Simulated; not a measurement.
# Relaxing chromium (hcp)

Theory: DFT, PBE, plane waves (420 eV) with PAW, scalar-relativistic.

k-point mesh 14×14×8, Fermi-Dirac smearing 0.05 eV, starting moments 1.50 ×2 μB. Cell and atoms relax.

Starting structure:

```xyz
2
Lattice="2.5693 0.0000 0.0000 -1.2846 2.2250 0.0000 0.0000 0.0000 4.1956" Properties=species:S:1:pos:R:3 pbc="T T T"
Cr    0.0000    1.4834    1.0489
Cr    1.2846    0.7417    3.1467
```

Problem. What cell does the relaxation end in?

Solution. P6_3/mmc with a = 2.486 Å, c = 4.454 Å (c/a = 1.792); 11.92 Å³ per atom against 11.99 at the start (-0.6 %).

Problem. How much energy does the relaxation gain?

Solution. 46.5 meV per atom.

Problem. Which magnetic state does it end in?

Solution. non-magnetic.

The PBE relaxation behind this (2 atoms in its input) took 1.8 min on one thread of Intel Xeon Platinum 8259CL (Skylake/Cascade Lake). The host was shared, and the program was a development build.
